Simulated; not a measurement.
# How well defined is a computed U? ThS by linear response

```
CELL_PARAMETERS angstrom
0.00000 2.84100 2.84100
2.84100 0.00000 2.84100
2.84100 2.84100 0.00000
ATOMIC_POSITIONS crystal
Th 0.50000 0.50000 0.50000
S 0.00000 0.00000 0.00000
```

Plane waves and PAW, scalar-relativistic (no spin–orbit coupling), 8×8×8 k-mesh, space group Fm-3m; spin: none. U acts on the Th 5f shell and is computed by perturbation theory on the q mesh given, once or until it repeats.

(1) What U results, and how much does the protocol matter?

Answers

(1) 
| functional | mode | start | q mesh | projectors | cutoff (eV) | U (eV) | occupation in the last response cycle | gap with U |
| --- | --- | --- | --- | --- | --- | --- | --- | --- |
| PBE | one shot | U = 0 | 2×2×2 | all electron orthogonalised atomic | 420 | Th 5f: 2.01 | 0.74 | zero (metallic on this mesh) |
| PBE | self-consistent | U = 0 | 2×2×2 | all electron orthogonalised atomic | 420 | Th 5f: 1.84 | 0.60 | zero (metallic on this mesh) |
| PBE | one shot | U = 0 | 1×1×1 | all electron orthogonalised atomic | 420 | Th 5f: 1.31 | 0.74 | zero (metallic on this mesh) |
| PBEsol | self-consistent | U = 0 | 2×2×2 | all electron orthogonalised atomic | 420 | Th 5f: 1.85 | 0.60 | zero (metallic on this mesh) |
| PBE | one shot | U = 0 | 2×2×2 | atomic | 420 | Th 5f: 1.29 | 1.29 | zero (metallic on this mesh) |

U is the difference of the inverse responses of the shell's occupation to a shift of its level, χ0⁻¹ − χ⁻¹. For the run that gives 1.29 eV: 1/(-0.5805) − 1/(-0.33) = -1.72 + 3.03 = 1.31 eV (rounding, and the run's inverting the responses of all sites together, shift the last digit). χ0 is the response at fixed potentials; the self-consistent χ is smaller in size, because the electrons' repulsion opposes the change. With all else alike, changing the q mesh from 2×2×2 to 1×1×1 moves U by -0.70 eV; changing the projectors from all electron orthogonalised atomic to atomic moves U by -0.72 eV; changing the functional from PBE to PBEsol moves U by +0.01 eV; changing the mode from one shot to self-consistent moves U by -0.17 eV. The values for Th 5f spread over 0.7 eV, so a U holds for its own projectors and protocol alone.

Caveats: U still moves with the q mesh, and no finer one shows it settled; filled bands differ between k-points; the cell was built from a structure type's sites at the measured volume.

Timing: 5 timed runs behind this (inputs of 2 atoms) took 2.1 to 11 s of wall time each (median 3.7 s), on 4 threads of Intel Xeon Platinum 8581C (Emerald Rapids). Launch command: `dft run input.yaml --threads 4 --pin off --max-ram 6144MiB --backend cpu --events-out ev --progress --plain --runs-dir out`. The hosts were shared, so the times are rough. The program was a development build.
